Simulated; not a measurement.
All numbers below come from an electronic-structure code, DFT PBE, scalar-relativistic, plane waves, PAW. All cells share a 420 eV cutoff and Γ-centred k meshes spaced at most about 0.3 Å⁻¹ (about 0.25 or finer for metals, 2π included). No spin polarisation in the final relaxations.

Temperature and zero-point effects are left out. All come from trial cells, and lower structures may exist.

Question: Which of these relaxed structures of GeMo3 is the lowest in energy?
A.

```cif
data_structure
_symmetry_space_group_name_H-M 'P4/mmm'
_symmetry_Int_Tables_number 123
_cell_length_a 4.3243
_cell_length_b 4.3243
_cell_length_c 3.3014
_cell_angle_alpha 90.000
_cell_angle_beta 90.000
_cell_angle_gamma 90.000
_cell_volume 61.73
loop_
_atom_site_label
_atom_site_type_symbol
_atom_site_symmetry_multiplicity
_atom_site_Wyckoff_symbol
_atom_site_fract_x
_atom_site_fract_y
_atom_site_fract_z
_atom_site_occupancy
Ge1 Ge 1 b 0.00000 0.00000 0.50000 1
Mo1 Mo 2 f 0.50000 0.00000 0.00000 1
Mo2 Mo 1 d 0.50000 0.50000 0.50000 1
```

B.

```cif
data_structure
_symmetry_space_group_name_H-M 'Fm-3m'
_symmetry_Int_Tables_number 225
_cell_length_a 6.2722
_cell_length_b 6.2722
_cell_length_c 6.2722
_cell_angle_alpha 90.000
_cell_angle_beta 90.000
_cell_angle_gamma 90.000
_cell_volume 246.75
loop_
_atom_site_label
_atom_site_type_symbol
_atom_site_symmetry_multiplicity
_atom_site_Wyckoff_symbol
_atom_site_fract_x
_atom_site_fract_y
_atom_site_fract_z
_atom_site_occupancy
Ge1 Ge 4 a 0.00000 0.00000 0.00000 1
Mo1 Mo 8 c 0.25000 0.75000 0.75000 1
Mo2 Mo 4 b 0.50000 0.00000 0.00000 1
```

C.

```cif
data_structure
_symmetry_space_group_name_H-M 'P6_3/mmc'
_symmetry_Int_Tables_number 194
_cell_length_a 5.5145
_cell_length_b 5.5145
_cell_length_c 4.6859
_cell_angle_alpha 90.000
_cell_angle_beta 90.000
_cell_angle_gamma 120.000
_cell_volume 123.41
loop_
_atom_site_label
_atom_site_type_symbol
_atom_site_symmetry_multiplicity
_atom_site_Wyckoff_symbol
_atom_site_fract_x
_atom_site_fract_y
_atom_site_fract_z
_atom_site_occupancy
Ge1 Ge 2 c 0.33333 0.66667 0.25000 1
Mo1 Mo 6 h 0.83599 0.67197 0.25000 1
```

Answer: C. It has the Ni3Sn (D0_19) type, space group P6_3/mmc (No. 194); the next, B, with the BiF3 (D0_3) type, space group Fm-3m (No. 225), lies 79 meV/atom higher. Counting Mo atoms around Ge (those within 1.25 times the shortest such distance or 1.15 times the sum of covalent radii; a plus sign parts nearer from farther groups), the lowest has Ge 12 and the next has Ge 8+6. Even the lowest lies +0.03 eV/atom against the elements.

The k mesh leaves some 4 meV/atom of noise in the energy of each metallic cell. Cells relaxed within their symmetry can be saddle points. Some candidate types were left out of the draw beforehand, so a known form may be missing.

Time and hardware: 3 of the runs behind this (PBE cell relaxation; inputs of 4 to 8 atoms) needed 17 s to 2.6 min of wall time each, on one thread of Intel Xeon 6975P-C (Granite Rapids). Launch command: `dft run input.yaml --threads 1 --pin off --max-ram 2560MiB --backend cpu --events-out ev --progress --plain --runs-dir out`. The hosts were shared, so the times are rough. The program was a development build.
